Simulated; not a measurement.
## Structure optimisation: palladium, bcc

Computed with an electronic-structure code, DFT, BLYP, plane waves (420 eV) with PAW, scalar-relativistic. The PAW files were generated under PBE, with cores re-solved for the functional.

k-point mesh 10×10×10, Fermi-Dirac smearing 0.05 eV, starting moments 0.50, -0.50 μB. Cell and atoms relax.

Starting structure:

```
Pd
1.0
     3.08734    0.00000    0.00000
     0.00000    3.08734    0.00000
     0.00000    0.00000    3.08734
Pd
2
Direct
  0.00000 0.00000 0.00000
  0.50000 0.50000 0.50000
```

Task: What cell does the relaxation end in?

Result: Im-3m with a = 3.204 Å; 16.45 Å³ per atom against 14.71 at the start (11.8 %).

Task: How much energy does the relaxation gain?

Result: 96.8 meV per atom.

Path of the relaxation (the plane waves are chosen anew near the end, which can shift the energy a little):

```
step  E − E(final) (meV/atom)  V (Å³/atom)  P (GPa)  max force (eV/Å)
   0                    96.76       14.714    20.11             0.000
   1                     7.25       16.972    -3.87             0.000
   2                     0.91       16.562    -0.90             0.000
   3                     0.55       16.441     0.06             0.000
   4                     0.55       16.449     0.00             0.000
   5                     0.00       16.449     0.04             0.000
```

Task: Which magnetic state does it end in?

Result: non-magnetic.

The BLYP relaxation behind this (2 atoms in its input) took 8.2 s on 2 threads (processor not recorded). The program was a development build.
